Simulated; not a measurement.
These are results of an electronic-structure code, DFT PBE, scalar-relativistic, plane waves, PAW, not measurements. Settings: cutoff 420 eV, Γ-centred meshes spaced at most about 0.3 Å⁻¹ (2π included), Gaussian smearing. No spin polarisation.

Each guess is relaxed in cell and atoms at zero pressure, on a coarse mesh first where it starts far from rest and then on a converged one. The steps can't lower the symmetry of the start, but it can rise. Energies are static (0 K, no zero-point motion).

This guess for KBr isn't its lowest structure:

```cif
data_structure
_symmetry_space_group_name_H-M 'R3m:H'
_symmetry_Int_Tables_number 160
_cell_length_a 5.2679
_cell_length_b 5.2679
_cell_length_c 13.0011
_cell_angle_alpha 90.000
_cell_angle_beta 90.000
_cell_angle_gamma 120.000
_cell_volume 312.46
loop_
_atom_site_label
_atom_site_type_symbol
_atom_site_symmetry_multiplicity
_atom_site_Wyckoff_symbol
_atom_site_fract_x
_atom_site_fract_y
_atom_site_fract_z
_atom_site_occupancy
K1 K 3 a 0.00000 0.00000 0.24876 1
Br1 Br 3 a 0.00000 0.00000 0.00000 1
```

Question: What does it relax into?

Answer: R3m at 52.1 Å³/atom → R3m at 51.5 Å³/atom. Conventional cell: a = 5.254 Å, c = 12.926 Å. K has 4 Br at 3.22 Å; Br is surrounded by 4 K at 3.22 Å.

```cif
data_structure
_symmetry_space_group_name_H-M 'R3m:H'
_symmetry_Int_Tables_number 160
_cell_length_a 5.2536
_cell_length_b 5.2536
_cell_length_c 12.9257
_cell_angle_alpha 90.000
_cell_angle_beta 90.000
_cell_angle_gamma 120.000
_cell_volume 308.95
loop_
_atom_site_label
_atom_site_type_symbol
_atom_site_symmetry_multiplicity
_atom_site_Wyckoff_symbol
_atom_site_fract_x
_atom_site_fract_y
_atom_site_fract_z
_atom_site_occupancy
K1 K 3 a 0.00000 0.00000 0.24902 1
Br1 Br 3 a 0.66667 0.33333 0.33307 1
```

Question: How far does this end lie above the lowest form of KBr relaxed in the same way, and what is that form?

Answer: It lies 93 meV/atom above the lowest of the 8 forms computed, a structure that the Crystallography Open Database (COD) lists, of the rock salt type. Space group Fm-3m (No. 225), cubic, a = 6.705 Å. Around K lie 6 Br at 3.35 Å; around Br lie 6 K at 3.35 Å. That form has 37.7 Å³/atom and a gap of 4.31 eV on its mesh; the guess's end has 4.23 eV. Counting Br atoms around K (those within 1.25 times the shortest such distance or 1.15 times the sum of covalent radii), the guess's end has K 4 and the lowest form has K 6. Shaken at random and relaxed again, the guess's end came back.

Kohn–Sham gaps at this level usually fall short of measured ones. Some structure types and database cells were kept out of the candidates from the start, so a known form may be missing.
